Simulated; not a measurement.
# SrGaSiH: the cost of one run

Computed with an electronic-structure code (DFT PBEsol, scalar-relativistic, unless a step's input says otherwise).

### 1 The starting structure

It takes space group P3m1 (No. 156, trigonal). The conventional cell has a = 4.188 Å, b = 4.188 Å, c = 5.003 Å, α = 90.00°, β = 90.00°, γ = 120.00°. Sr (site symmetry 3m) has 3 H at 2.47 Å in its first shell of neighbours. Ga (site symmetry 3m) is surrounded by 1 H at 1.77 Å and 3 Si at 2.47 Å. Around Si (site symmetry 3m) lie 3 Ga at 2.47 Å. H (site symmetry 3m) is surrounded by 1 Ga at 1.77 Å and 3 Sr at 2.47 Å.

Coordinates:

```xyz
4
Lattice="4.1881 0.0000 0.0000 -2.0940 3.6270 0.0000 0.0000 0.0000 5.0025" Properties=species:S:1:pos:R:3 pbc="T T T"
Sr    0.0000    0.0000    0.0000
Ga    2.0940    1.2090    2.7484
Si    0.0000    2.4180    2.2231
H     2.0940    1.2090    4.5178
```

Atoms are numbered in the order of the input: Sr1, Ga2, Si3, H4.

### 2 After the deformation

Space group P3m1 before, P3m1 after.

### 3 All-electron LAPW

Contents of input.yaml:

```yaml
crystal:
  lattice:
    - [4.2718615612, 0.0, 0.0]
    - [-2.1359307806, 3.6995406334, 0.0]
    - [0.0, 0.0, 5.0025]
  atoms:
    - { symbol: Sr, position: [0.0, 0.0, 0.0] }
    - { symbol: Ga, position: [0.6666666667, 0.3333333333, 0.5494] }
    - { symbol: Si, position: [0.3333333333, 0.6666666667, 0.4444] }
    - { symbol: H, position: [0.6666666667, 0.3333333333, 0.9031] }
kpoints:
  mp_grid: { grid: [7, 7, 5] }
  band_path:
    path:
      - [0.0, 0.0, 0.0]
      - [0.5, 0.0, 0.0]
      - [0.3333333333, 0.3333333333, 0.0]
      - [0.0, 0.0, 0.0]
      - [0.0, 0.0, 0.5]
      - [0.5, 0.0, 0.5]
      - [0.3333333333, 0.3333333333, 0.5]
      - [0.0, 0.0, 0.5]
      - [0.5, 0.0, 0.5]
    npoints: 5
scf:
  occupations: { method: fermi_dirac, width: 0.02 }
hamiltonian:
  xc: pbesol
  pseudopotentials: { kind: all_electron, lapw: { basis_error: 0.0005 } }
output:
  forces: true
  stress: true
  eigenvalues: true
```

Command:

```
$ dft run input.yaml --threads 1 --pin off --max-ram 4096MiB --backend cpu --events-out ev --progress --plain --runs-dir out
```

Q: Estimate wall time and peak memory on 1 thread of Arm Neoverse V1, shared host.

About 85 s, with a peak of 0.5 GiB.
